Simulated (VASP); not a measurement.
InAs (strained wurtzite), PBE single-point calculation: VASP's output and the unnamed code's

POSCAR

```
In As
 1.0000000000000000
     4.3120589091025323    0.0000000000288676    0.0000000000000000
    -2.1560294545762662    3.7343525578833732    0.0000000000000000
     0.0000000000000000    0.0000000000000000    7.2207537546999996
 In  As
   2   2
Cartesian
 -0.0000000000166669  2.4895683719318713  0.0124317636002949
  2.1560294545429333  1.2447841859803694  3.6228086409502955
 -0.0000000000166669  2.4895683719318713  2.6953508944122051
  2.1560294545429333  1.2447841859803694  6.3057277717622044
```

VASP ran with the recommended PBE PAW datasets (36 valence electrons in the cell).

From OUTCAR

```
k-points           NKPTS =     57   k-points in BZ     NKDIM =     57   number of bands    NBANDS=     26

   NELECT =      36.0000    total number of electrons

   dimension x,y,z NGX =    32 NGY =   32 NGZ =   54
   dimension x,y,z NGXF=    64 NGYF=   64 NGZF=  108

  energy-cutoff  :      520.00
  volume of cell :      116.27
      direct lattice vectors                 reciprocal lattice vectors
     4.312058909  0.000000000  0.000000000     0.231907778  0.133892018  0.000000000
    -2.156029455  3.734352558  0.000000000    -0.000000000  0.267784036  0.000000000
     0.000000000  0.000000000  7.220753755     0.000000000  0.000000000  0.138489697

 k-points in reciprocal lattice and weights: KPOINTS created by Atomic Simulation Env
   0.00000000  0.00000000  0.00000000       0.002
   0.08333333 -0.00000000  0.00000000       0.010
   0.16666667 -0.00000000  0.00000000       0.010
   0.25000000  0.00000000  0.00000000       0.010
   0.33333333  0.00000000  0.00000000       0.010
   0.41666667  0.00000000  0.00000000       0.010
   0.50000000  0.00000000  0.00000000       0.005
   0.08333333  0.08333333  0.00000000       0.010
   ...

 E-fermi :   4.1011

 k-point     1 :       0.0000    0.0000    0.0000
  band No.  band energies     occupation
      1     -10.3796      2.00000
      2     -10.2874      2.00000
      3     -10.2855      2.00000
      4     -10.2855      2.00000
      5     -10.2694      2.00000
      6     -10.2694      2.00000
      7     -10.1916      2.00000
      8     -10.1916      2.00000
      9     -10.1740      2.00000
     10     -10.1740      2.00000
     11      -7.5387      2.00000
     12      -6.2757      2.00000
     13      -1.5487      2.00000
     14       3.1589      2.00000
     15       3.1589      2.00000
     16       3.5803      2.00000
     17       3.9104      1.99986
     18       4.0967      1.10946
     19       4.0967      1.10946
     20       4.8635      0.00000
     21       7.8656      0.00000
     22       7.8656      0.00000
     23       7.9631      0.00000
     24       9.3289      0.00000
     25       9.3289      0.00000
     26      11.2034      0.00000

 k-point     2 :       0.0833   -0.0000    0.0000
  band No.  band energies     occupation
      1     -10.3839      2.00000
      2     -10.2934      2.00000
      3     -10.2851      2.00000
      4     -10.2831      2.00000
      5     -10.2665      2.00000
      6     -10.2661      2.00000
      7     -10.1926      2.00000
      8     -10.1914      2.00000
      9     -10.1755      2.00000
     10     -10.1734      2.00000
     11      -7.4784      2.00000
     12      -6.2330      2.00000
     13      -1.5199      2.00000
     14       2.5972      2.00000
     15       2.8509      2.00000
     16       3.0423      2.00000
     17       3.8193      2.00000
     18       4.0212      1.96382
     19       4.7287      0.00000
     20       5.3946      0.00000
     21       7.6875      0.00000
     22       7.9928      0.00000
     23       8.1126      0.00000
     24       9.2230      0.00000
     25       9.5454      0.00000
     26      11.0483      0.00000

 k-point     3 :       0.1667   -0.0000    0.0000
  band No.  band energies     occupation
      1     -10.3953      2.00000
      2     -10.3143      2.00000
      3     -10.2792      2.00000
      4     -10.2771      2.00000
      5     -10.2586      2.00000
      6     -10.2572      2.00000
      7     -10.1952      2.00000
      8     -10.1904      2.00000
      9     -10.1795      2.00000
     10     -10.1719      2.00000
     11      -7.3035      2.00000
     12      -6.1134      2.00000
     13      -1.4526      2.00000
     14       1.6816      2.00000
     15       1.9007      2.00000
     16       2.7638      2.00000
     17       3.6094      2.00000
     18       3.8193      2.00000
     19       5.3317      0.00000
     20       6.0220      0.00000
     21       7.6301      0.00000
     22       8.2847      0.00000
     23       8.2914      0.00000
     24       9.3233      0.00000
     25      10.1245      0.00000
     26      10.3255      0.00000

 ...

  Total        1.0250795      1.0250795     -0.0047425      0.0000000      0.0000000      0.0000000
  in kB       14.1249064     14.1249064     -0.0653489      0.0000000      0.0000000      0.0000000
  external PRESSURE =       9.3948213 kB  Pullay stress =       0.0000000 kB

 POSITION                                       TOTAL-FORCE (eV/Angst)
 -----------------------------------------------------------------------------------
     -0.00000      2.48957      0.01243         0.000000     -0.000000      0.007838
      2.15603      1.24478      3.62281        -0.000000      0.000000      0.007838
     -0.00000      2.48957      2.69535        -0.000000      0.000000     -0.007838
      2.15603      1.24478      6.30573         0.000000     -0.000000     -0.007838
 -----------------------------------------------------------------------------------
    total drift:                                0.000000      0.000000     -0.001222

  FREE ENERGIE OF THE ION-ELECTRON SYSTEM (eV)
  ---------------------------------------------------
  free  energy   TOTEN  =       -15.3921640932 eV

  energy  without entropy=      -15.3920303187  energy(sigma->0) =      -15.39209721
```

The two codes use different PAW datasets and cutoffs. VASP's cell holds 36 valence electrons and the unnamed code's 56. The unnamed code's stress includes a Pulay correction; VASP's doesn't.

Q: What does the unnamed code give for the same cell and level of theory?

A: gap between bands v and c -0.01 eV (bands overlap: a metal); least direct gap 0.00 eV; pressure 0.9 GPa.

The unnamed code printed

```
SCF 1 converged in 7 iterations: F = -20908.892070 eV  dr2 = 4.23e-8
  greatest PAW one-centre occupation: 0.999 electrons in one spin orbital (limit 2), on the As atom at site 2 (counted from 0), in its partial waves of l = 2
NSCF: frozen V_eff on 7 k-points
SCF converged after 7 iterations
Free energy (F): -20908.892070 eV
Harris-Foulkes:  -20908.892070 eV  (|F-HF|=1.39e-8)
Internal energy: -20908.891936 eV  (E = F + TS)
E sigma→0 (E₀):  -20908.892003 eV
Entropy (-TS):   -0.000134 eV (-0.033 meV/atom)
Fermi energy:    7.279638 eV
--- Per-component energies (eV) ---
  E_band       = -654.853771
  E_kinetic    = 691.599068
  E_local      = -6695.938784  (includes V_loc(G=0)·N_el)
  E_nonlocal   = -606.637010
  E_hartree    = 3228.348943
  E_xc         = -588.118045
  E_vxc        = -355.949575  (∫ρ·V_xc dr)
  E_paw        = -11981.436734  (= ΣΔE_a)
  E_vpaw       = -144.616006  (= ΣTr[D̂ρ^β])
  E_aug_tail   = 0.000069  (compensation charges beyond the density's cutoff)
  E_ewald      = -4956.709442
  E_smearing   = -0.000134  (= −TS)
  E_closure    = 0.000000  (closes the sum)
  Σ components = -20908.892070   (vs F -20908.892070, Δ=0.00e0)
--- Forces (eV/Å), atoms counted from 1 ---
  atom   1  In    -0.00000000     0.00000000     0.00711897
  atom   2  In     0.00000000    -0.00000000     0.00711897
  atom   3  As     0.00000000     0.00000000    -0.00711600
  atom   4  As     0.00000000     0.00000000    -0.00711600
  max |Σ_I F_I| component: 5.95e-6 eV/Å
--- Stress (GPa, compression-positive) ---
        1.360762       0.000000       0.000000
        0.000000       1.360762       0.000000
        0.000000      -0.000000      -0.049740
  P = ⅓ Tr σ = 0.8906 GPa (8.906 kbar)
--- Band table (eV; the first three rows and the last of 57) ---
  k-point 0: bands = ["-27.7217", "-27.7216", "-27.7182", "-27.7182", "-27.7181", "-27.7181", "-27.7111", "-27.7111", "-27.7109", "-27.7109", "-7.1966", "-7.1038", "-7.1018", "-7.1018", "-7.0855", "-7.0855", "-7.0079", "-7.0079", "-6.9905", "-6.9905", "-4.3623", "-3.1008", "1.6368", "6.3391", "6.3391", "6.7573", "7.0902", "7.2752", "7.2752", "8.0451", "11.0537", "11.0537", "11.1507"]
  k-point 1: bands = ["-27.7217", "-27.7216", "-27.7182", "-27.7182", "-27.7181", "-27.7181", "-27.7110", "-27.7110", "-27.7109", "-27.7109", "-7.1836", "-7.1180", "-7.0998", "-7.0998", "-7.0882", "-7.0882", "-7.0050", "-7.0050", "-6.9927", "-6.9927", "-4.2218", "-3.3524", "2.1735", "5.1619", "6.4541", "6.4541", "7.1093", "7.1093", "8.1825", "8.3181", "11.0772", "11.2269", "11.2269"]
  k-point 2: bands = ["-27.7216", "-27.7216", "-27.7182", "-27.7182", "-27.7182", "-27.7182", "-27.7110", "-27.7110", "-27.7110", "-27.7110", "-7.1514", "-7.1514", "-7.0944", "-7.0944", "-7.0944", "-7.0944", "-6.9985", "-6.9985", "-6.9985", "-6.9985", "-3.8372", "-3.8372", "3.4870", "3.4870", "6.7573", "6.7573", "6.7573", "6.7573", "8.4981", "8.4981", "11.6741", "11.6741", "11.6741"]
  k-point 56: bands = ["-27.7214", "-27.7214", "-27.7182", "-27.7182", "-27.7181", "-27.7181", "-27.7108", "-27.7108", "-27.7108", "-27.7108", "-7.2309", "-7.2309", "-7.0645", "-7.0645", "-7.0569", "-7.0569", "-7.0024", "-7.0024", "-7.0006", "-7.0006", "-2.6363", "-2.6363", "1.6865", "1.6865", "4.2348", "4.2348", "5.7877", "5.7877", "9.2293", "9.2293", "11.7151", "11.7151", "12.7719"]
```

Time and hardware: the PBE single point behind this (4 atoms in its input) took 2.4 min of wall time on one MPI rank of Intel Xeon Platinum 8488C. Launch command: `mpirun -np 1 vasp_std`. The host was shared with other jobs.
